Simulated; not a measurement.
Input

```yaml
crystal:
  lattice:
    - [3.3317146767, 0.0, 0.0]
    - [-1.6658573383, 2.8853495482, 0.0]
    - [0.0, 0.0, 10.6427720559]
  atoms:
    - { symbol: Sc, position: [0.0, 0.0, 0.0] }
    - { symbol: Sc, position: [0.0, 0.0, 0.5] }
    - { symbol: Sc, position: [0.3333333333, 0.6666666667, 0.25] }
    - { symbol: Sc, position: [0.6666666667, 0.3333333333, 0.75] }
hamiltonian:
  xc: pbesol
  pseudopotentials:
    kind: paw
    paw:
      Sc: "pseudopotentials/Sc.paw"
basis:
  ecutwfc: 420
  fft_grid_basis: typed
kpoints:
  mp_grid: { grid: [13, 13, 4], shift: [0, 0, 0] }
magnetization:
  spin_polarized: false
scf:
  occupations: { method: fermi_dirac, width: 0.1 }
  lower_state_search: "off"
output:
  stress: true
```

Terminal output

```
Warning: the record states the generating functional pbe (its physics header spells it `PBE`), which answers neither for hamiltonian.xc's functional nor for the pbesol family's — results may be inconsistent (PPs are generated against a specific XC)
Engine: dft, aarch64-unknown-linux-gnu
Pseudopotentials: kind: paw
Pseudopotential: Sc, paw, valence charge 11, recommended cutoff 420 eV (normal) 
Functional definition: PBEsol
  exchange = pbesol_x
  correlation = pbesol_c
Crystal: 4 atoms, lattice volume = 102.311 Å³
Basis set: ecut = 420 eV, 2003 PW (Γ)
Bands: 27, of which v1, the nominal top of the filled ones, is band 22 counted from 1 (21 counted from 0)
Symmetry: 24 space group operations
Space group: P63/mmc (ITA 194), of the structure as read, at distance tolerance 4.7e-5 Å
k-points: 63 of 676
Non-local potential: Sc, projectors of the file, l = 0: 3, l = 1: 2, l = 2: 3, l = 3: 1
PAW form: soft (Blöchl's): semilocal exchange-correlation on the pseudo side does not see the compensation charge
PAW frozen core: Sc, regenerated for the run's functional, and the local potential with it (the file was generated under x = pbe(κ = 0.804, μ = 0.2195149727645171), c = pbe(β = 0.06672455060314922))
PAW one-centre angular grid: Sc, 590 points (default); XC on 64 Gauss nodes
Initial density: superposition of atomic densities (neutral atoms: chi_scale 0, normalization atom), corrected by the library's trained network
Initial wavefunctions: pseudopotential atomic-orbital guess
Functional: x = pbesol(κ = 0.804, μ = 0.12345679012345678), c = pbesol(β = 0.046)
SCF iter   1: F=—  HF=-8445.422204 eV  |F-HF|=—  |Δ(HF+E_count)|=         —  Δρ=3.62e-3  dr2=1.25e-2  ethr=1.77e-3  ⟨swp⟩=3.9  Hψ=13866  notcnv=0
automatic band count: the SCF goes on with 32 bands, as 27 were too few: the levels above may hold too much charge
SCF iter   2: F=—  HF=-8445.418148 eV  |F-HF|=—  |Δ(HF+E_count)|=   4.06e-3  Δρ=1.58e-3  dr2=2.49e-3  ethr=2.85e-5  ⟨swp⟩=2.7  Hψ=3619  notcnv=0
SCF iter   3: F=—  HF=-8445.417520 eV  |F-HF|=—  |Δ(HF+E_count)|=   6.27e-4  Δρ=2.42e-4  dr2=3.94e-5  ethr=5.67e-6  ⟨swp⟩=3.0  Hψ=3845  notcnv=0
SCF iter   4: F=—  HF=-8445.417526 eV  |F-HF|=—  |Δ(HF+E_count)|=   6.11e-6  Δρ=3.34e-5  dr2=9.53e-7  ethr=8.94e-8  ⟨swp⟩=2.0  Hψ=2387  notcnv=0
iter 5 did not close the SCF: its close was put off for the readings that it lacked (scf_convergence_deferred on its scf_iter line)
SCF iter   5: F=-8445.417526 eV  HF=-8445.417526 eV  |F-HF|=5.57e-9  |Δ(HF+E_count)|=   2.42e-8  Δρ=6.84e-6  dr2=4.39e-8  ethr=2.17e-9  ⟨swp⟩=2.3  Hψ=2785  notcnv=0
SCF iter   6: F=-8445.417526 eV  HF=-8445.417526 eV  |F-HF|=2.35e-10  |Δ(HF+E_count)|=   1.19e-9  Δρ=1.27e-6  dr2=1.36e-9  ethr=9.98e-11  ⟨swp⟩=2.0  Hψ=5736  notcnv=0
SCF 1 converged in 6 iterations: F = -8445.417526 eV  dr2 = 1.36e-9
SCF converged after 6 iterations
Free energy (F): -8445.417526 eV
Harris-Foulkes:  -8445.417526 eV  (|F-HF|=2.35e-10)
Internal energy: -8445.156533 eV  (E = F + TS)
E sigma→0 (E₀):  -8445.287030 eV
Entropy (-TS):   -0.260993 eV (-65.248 meV/atom)
Fermi energy:    8.766953 eV
--- Per-component energies (eV) ---
  E_band       = -695.479396
  E_kinetic    = 1037.409173
  E_local      = -3435.772738  (includes V_loc(G=0)·N_el)
  E_nonlocal   = 336.860643
  E_hartree    = 1169.726518
  E_xc         = -410.449155
  E_vxc        = -510.291529  (∫ρ·V_xc dr)
  E_paw        = -3727.743867  (= ΣΔE_a)
  E_vpaw       = -463.138790  (= ΣTr[D̂ρ^β])
  E_aug_tail   = 0.000044  (compensation charges beyond the density's cutoff)
  E_ewald      = -3415.703252
  E_core_change = 0.516100  (= ΣΔE_core)
  E_smearing   = -0.260993  (= −TS)
  E_closure    = -0.000000  (closes the sum)
  Σ components = -8445.417526   (vs F -8445.417526, Δ=0.00e0)
--- Stress (GPa, compression-positive) ---
       -3.698936      -0.000000       0.000000
       -0.000000      -3.698936       0.000000
        0.000000       0.000000      -3.742006
  P = ⅓ Tr σ = -3.7133 GPa (-37.133 kbar)
```

Timing: the PBEsol equation of state behind this (4 atoms in its input) took 4.8 s of wall time on 2 threads (processor not recorded). The program was a development build.
